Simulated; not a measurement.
**Mg started at a second open point in cubic perovskite SrTiO3, 41 atoms, charge +2**

All numbers come from an electronic-structure code (PAW, plane waves, no spin–orbit coupling) at the single k point (¼, ¼, ¼) without its symmetry partners. The atoms were relaxed with PBEsol in a fixed cell; other functionals are single points on those atoms unless said otherwise. The valence top and gap of the host come from its small cell on a dense mesh, with the band extrema sought between the mesh points, lined up by the mean potential, PBEsol gap 1.85 eV, HSE06 gap 3.37 eV. The charge correction uses an assumed dielectric constant of 300.

Cell: a = 7.783 Å, b = 7.783 Å, c = 7.783 Å, α = 90.00°, β = 90.00°, γ = 90.00°.

Nearest atoms after relaxation, from the placed atom (for vacancies from the middle of the vacant sites): O at 1.91 Å, O at 1.92 Å, O at 1.92 Å, O at 1.92 Å, Sr at 2.41 Å, Sr at 2.43 Å, Ti at 2.77 Å, Ti at 2.81 Å.

Chemical potentials μ are those of reference phases of the elements at zero temperature by the same functional (the usual solids, diamond for C, grey Sn, and the molecules H2, N2, O2, F2, Cl2, Br2 and S8).

```csv
functional,E(defect) − E(host) − Σ nμ + q·E_VBM (eV),monopole (eV),alignment (eV),formation energy at E_F = VBM (eV),moment (μB),"wall time, shared host"
PBEsol,-1.77,0.03,0.02,-1.72,0 (no spin),23 s on NVIDIA H100 (relaxation)
HSE06,-3.51,0.03,0.03,-3.45,0 (no spin),35 s on NVIDIA H100
```

(1) How does the monopole term follow by hand for this cubic cell?

HSE06 one-electron levels near the gap (the ten most localised at most), from the host's valence top, not corrected for the charge's images:

```
level (eV)  spin  filling  atoms sharing it  element of the atom with most weight
     -0.19  both     2.00              21.8                                spread
     -0.08  both     2.00              21.8                                spread
     -0.06  both     2.00              18.6                                spread
     -0.05  both     2.00              17.7                                spread
```

All elements are taken at their own reference at once; growth conditions shift these energies, within the limits that competing phases set.

The ideal cubic host may itself distort, and that gain is in these energies.

One k point and a cell of this size can leave errors of several tenths of an eV in such numbers.

Results:

(1) q²·α·e²/(4πε₀)/(2εL) with the Madelung constant α = 2.837 and e²/4πε₀ = 14.40 eV·Å: 4 × 2.837 × 14.40 / (2 × 300 × 7.783) = 0.03 eV.

The relaxed geometry points to ionic Mg²⁺ squeezed into a dense lattice. The nearest oxygens, at 1.91–1.92 Å, lie closer than in rock-salt MgO, while Sr at only 2.41 Å implies strong cation–cation repulsion. The Mg–O attraction probably offsets part of this cost. No localised level is listed inside the gap, as expected once Mg has given up its 3s electrons to leave a closed neon-like shell.

The negative formation energies largely reflect the transfer of two electrons to a reservoir at the valence top. The cost rises with twice the Fermi level and turns positive near the middle of the gap in both functionals, so n-type material disfavours this charge state. The lower HSE06 value probably stems mainly from a deeper valence top.

Neither value implies spontaneous uptake of Mg from an oxide source, since MgO formation holds the Mg chemical potential far below that of the metal. Donor levels and the preference over substitution on Sr or Ti sites remain undetermined without those competing states.
